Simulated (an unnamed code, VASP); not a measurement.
# Cross-check of Ga27SbN26 (Sb_N) between VASP and the unnamed code, part 2 of 2

One calculation is typed for both programs; each brings its own data sets. How far apart do they land? The structure shown is the start of the unnamed-code relaxation below; VASP solves that cell, so the two are compared at the walk's first step.

VASP 6.6.1 and the unnamed code.

So far: The structure; the unnamed code: relaxation, r2SCAN.

**3. VASP: single point, r2SCAN, start cell**

Level of this step: r2SCAN; plane waves and PAW (Ga_d, N, Sb) (VASP).

The same cell, functional and mesh now go to VASP, with its own data sets.

Lines of VASP's logs that name or quote its potential files are left out.

INCAR

```
SYSTEM = Ga27SbN26
PREC = Accurate
ENCUT = 580
EDIFF = 1E-06
NELM = 120
ISMEAR = 0
SIGMA = 0.01
LREAL = Auto
ALGO = Normal
METAGGA = R2SCAN
LASPH = .TRUE.
NBANDS = 288
LORBIT = 11
LWAVE = .FALSE.
LCHARG = .FALSE.
ISIF = 2
ISYM = 0
GGA_COMPAT = .FALSE.
EFERMI = MIDGAP
LMIXTAU = .TRUE.
KPAR = 4
```

POSCAR

```
Ga27SbN26
1.0
    0.0000000000      6.7472908298      6.7472908298
    6.7472908298      0.0000000000      6.7472908298
    6.7472908298      6.7472908298      0.0000000000
Ga N Sb
27 26 1
Direct
    0.0016284314      0.9936063968      0.0022599441
    0.9938116644      0.0036009267      0.3350172028
    0.0031263659      0.9971802757      0.6708227960
    0.9998247445      0.3359137107      0.9940364954
    0.9955692587      0.3316894968      0.3337126792
    0.9980638155      0.3358196730      0.6711261029
    0.9937133286      0.6685323212      0.0011766204
    0.0048495019      0.6683378728      0.3281567456
    0.0033667587      0.6628059488      0.6706919287
    0.3276273479      0.0027147192      0.9992030876
    0.3355360036      0.0017249886      0.3269325505
    0.3310760654      0.9967276496      0.6659802598
    0.3274092604      0.3350520316      0.0000999660
    0.3317517440      0.3285808417      0.3387100923
    0.3355130314      0.3380764306      0.6618444517
    0.3370701008      0.6611705516      0.0030238803
    0.3274993706      0.6700189178      0.3327629647
    0.3331278519      0.6650726363      0.6726018804
    0.6690898783      0.9950147399      0.9980478091
    0.6637135723      0.9966428748      0.3337485454
    0.6625033088      0.9990963040      0.6726589404
    0.6687613020      0.3380258918      0.9982606352
    0.6691517550      0.3373622921      0.3324521733
    0.6697609624      0.3273168529      0.6665670880
    0.6716841047      0.6683903383      0.9952069652
    0.6687724175      0.6613005297      0.3321026256
    0.6635352785      0.6725983235      0.6635339447
    0.0878088725      0.0775051814      0.0840337277
    0.0882778755      0.0818185423      0.4116134268
    0.0887529551      0.0847595004      0.7467720196
    0.0797316306      0.4175793768      0.0803481744
    0.0867243631      0.4105344752      0.4190503376
    0.0872885155      0.4105847917      0.7509646654
    0.0786123666      0.7553853285      0.0816965674
    0.0794175045      0.7560284755      0.4163193896
    0.0851289821      0.7468381202      0.7551974753
    0.4188058691      0.0877569998      0.0822005474
    0.4186469164      0.0882433431      0.4119671984
    0.4126932676      0.0883728766      0.7469016272
    0.4179268496      0.4186892297      0.0770097233
    0.4123714347      0.4216744278      0.7472843734
    0.4107027650      0.7538736848      0.0833402641
    0.4187458450      0.7484901907      0.4114753714
    0.4220930403      0.7476119864      0.7457285638
    0.7562127717      0.0812105946      0.0799758768
    0.7532511386      0.0770527776      0.4185744429
    0.7474359898      0.0832766831      0.7465720875
    0.7463054620      0.4226531910      0.0810042154
    0.7441026520      0.4175312835      0.4210165341
    0.7457540555      0.4220983758      0.7512346256
    0.7451344735      0.7555626589      0.0828197589
    0.7475793807      0.7546352497      0.4120155141
    0.7450793403      0.7478481553      0.7528080719
    0.4207741406      0.4177333646      0.4106503736
```

KPOINTS

```
Points of the shifted mesh
8
Reciprocal
 0.2500000000  0.2500000000  0.2500000000 1
 0.2500000000  0.2500000000  0.7500000000 1
 0.2500000000  0.7500000000  0.2500000000 1
 0.2500000000  0.7500000000  0.7500000000 1
 0.7500000000  0.2500000000  0.2500000000 1
 0.7500000000  0.2500000000  0.7500000000 1
 0.7500000000  0.7500000000  0.2500000000 1
 0.7500000000  0.7500000000  0.7500000000 1
```

The projector-augmented-wave data sets are Ga_d, N and Sb (PBE family, release 64).

The run is started by

```bash
$ mpirun -np 8 vasp_std
```

Numbers of over 12 decimals in the logs are rounded to 6 here.

Output:

```text
[banner, memory and clock lines left out]
running    8 mpi-ranks, on    1 nodes
[...]
|                                                                             |
|           W    W    AA    RRRRR   N    N  II  N    N   GGGG   !!!           |
|           W    W   A  A   R    R  NN   N  II  NN   N  G    G  !!!           |
|           W    W  A    A  R    R  N N  N  II  N N  N  G       !!!           |
|           W WW W  AAAAAA  RRRRR   N  N N  II  N  N N  G  GGG   !            |
|           WW  WW  A    A  R   R   N   NN  II  N   NN  G    G                |
|           W    W  A    A  R    R  N    N  II  N    N   GGGG   !!!           |
|                                                                             |
|     For optimal performance we recommend to set                             |
|       NCORE = 2 up to number-of-cores-per-socket                            |
|     NCORE specifies how many cores store one orbital (NPAR=cpu/NCORE).      |
|     This setting can greatly improve the performance of VASP for DFT.       |
[...]
|               ----> ADVICE to this user running VASP <----                  |
|                                                                             |
|     You enforced a specific xc type in the INCAR file but a different       |
|     [... a line on the potential file left out ...]
|     I HOPE YOU KNOW WHAT YOU ARE DOING!                                     |
|                                                                             |

 LDA part: xc-table for (None), standard interpolation
 POSCAR, INCAR and KPOINTS ok, starting setup
[...]
entering main loop
       N       E                     dE             d eps       ncg     rms          rms(c)
DAV:   1     0.946177417364E+04    0.94618E+04   -0.18561E+05  4744   0.346E+03
DAV:   2     0.191737643921E+04   -0.75444E+04   -0.71546E+04  4608   0.100E+03
DAV:   3    -0.339123648272E+03   -0.22565E+04   -0.21143E+04  5464   0.350E+02
DAV:   4    -0.675793178160E+03   -0.33667E+03   -0.32585E+03  5088   0.134E+02
[...]
DAV:  23    -0.588845536187E+03   -0.17630E-04   -0.15250E-05  5040   0.291E-02    0.489E-03
DAV:  24    -0.588845540934E+03   -0.47477E-05   -0.25889E-06  3296   0.721E-03    0.233E-03
DAV:  25    -0.588845541890E+03   -0.95538E-06   -0.26805E-06  3216   0.106E-02
   1 F= -.58884554E+03 E0= -.58884554E+03  d E =0.000000E+00
```

Parts of OUTCAR (step 3):

```text
  Total       57.4573193     57.8121888     58.7873145     -3.9891108      2.6673640      1.3685385
  in kB      149.8434131    150.7688802    153.3119184    -10.4032346      6.9562405      3.5690228
  external PRESSURE =     151.3080706 kB  Pullay stress =       0.0000000 kB

 POSITION                                       TOTAL-FORCE (eV/Angst)
 -----------------------------------------------------------------------------------
      6.71940      0.02624      6.71514         0.689093     -0.552237      1.138515
      2.28475      8.96599      6.72983        -0.572054      0.410727      0.429429
     11.25450      4.54733      6.74936        -0.349762     -0.827218      0.332282
      8.97356     13.45316      9.01262         0.009081      0.691706     -0.970899
      4.48966      8.96905      8.95540         0.066774      0.585947      0.501313
      6.79416     11.26251      9.00010        -0.655101     -0.640586     -0.389401
      4.51872      6.71281     11.21565         0.061226      0.715441      0.172914
      6.72364      2.24689      4.54219         0.472664      0.079975     -0.907036
      8.99750      4.54807      4.49486        -0.031123     -0.919058     -0.015600
      6.76023      8.95251      2.22891        -0.418666      0.668712      0.843884
      2.21755      4.46987      2.27560         0.081989      0.712468     -0.202326
     11.21877      6.72743      8.95908        -0.079950      0.397938      0.981758
      2.26137      2.20980      4.46982        -0.237123      0.327685      0.728135
      4.50241      4.52380      4.45546        -9.269365     -9.671585     -8.914488
[...]
-----------------------------------------------------------------------------------
    total drift:                                0.012731      0.074449     -0.031915

  FREE ENERGIE OF THE ION-ELECTRON SYSTEM (eV)
  ---------------------------------------------------
  free  energy   TOTEN  =      -588.8455418898 eV

  energy  without entropy=     -588.8455418898  energy(sigma->0) =     -588.84554189

[... 2 further parts left out ...]
```

The run ends at a pressure of 15.13 GPa, with forces up to 17 eV/Å.

**4. Side by side**

Known differences besides the potentials themselves: VASP keeps PBE cores, the unnamed code makes them for the functional; fixed occupations in the unnamed code, narrow Gaussian smearing in VASP; the data sets hold 496 valence electrons in the unnamed code (on its PAW soft_1 files) and 486 in VASP; the cutoff is 500 eV in the unnamed code and 580 eV in VASP (PREC = Accurate, projectors in real space). Total energies have different zeros and are not compared.

Forces on 7 of the 54 atoms, those with the largest forces and the largest differences (eV/Å; atoms numbered as in POSCAR):

```
atom         unnamed x, y, z            VASP x, y, z
Ga14  -9.251, -9.622, -8.937  -9.269, -9.672, -8.914
Ga15    8.971, 9.160, -9.292    9.010, 9.189, -9.318
Ga17    9.055, -8.792, 8.685    9.060, -8.807, 8.686
Ga19    1.423, -0.529, 0.884    1.442, -0.534, 0.903
Ga23   -10.300, 9.906, 8.947   -10.359, 9.930, 8.949
 N34   -1.412, 0.949, -0.525   -1.447, 0.960, -0.529
 N38   -0.828, 0.246, -1.611   -0.826, 0.262, -1.624
```

The forces differ by 16 meV/Å r.m.s., which is 0.6 % of the r.m.s. force of 2.609 eV/Å (both taken over all components).

**5. Summary of results**

| Item | Value |
| --- | --- |
| r.m.s. force difference (single point, r2SCAN, start cell) | 0.62 % of the r.m.s. force |

The r.m.s. force difference is 0.62 % of the r.m.s. force (single point, r2SCAN, start cell), within the 3 % picked in this series as the mark of a large difference. The data sets hold unlike numbers of valence electrons (496 in the unnamed code and 486 in VASP), so part of the differences may come from the potentials. VASP runs on this material, other cells and data sets included, that failed, so that no pair exists: single point, r2SCAN (timeout). How closely two codes agree says nothing of how well the functional describes the real material.

[Lines on the potential files, build, host, timing and source positions are cut from VASP's logs without a mark.]

[Logs are printed without paths, hosts, clocks, repeated set-up lines and the standing remarks that a program may print on its own settings, such as how far it seeks lower states.]

[Hosts, paths, dates, database ids (printed as entryN), source tags and the programs' standing remarks are cut or masked in the printed files.]

[VASP runs that did not converge can be left out without a line of their own.]
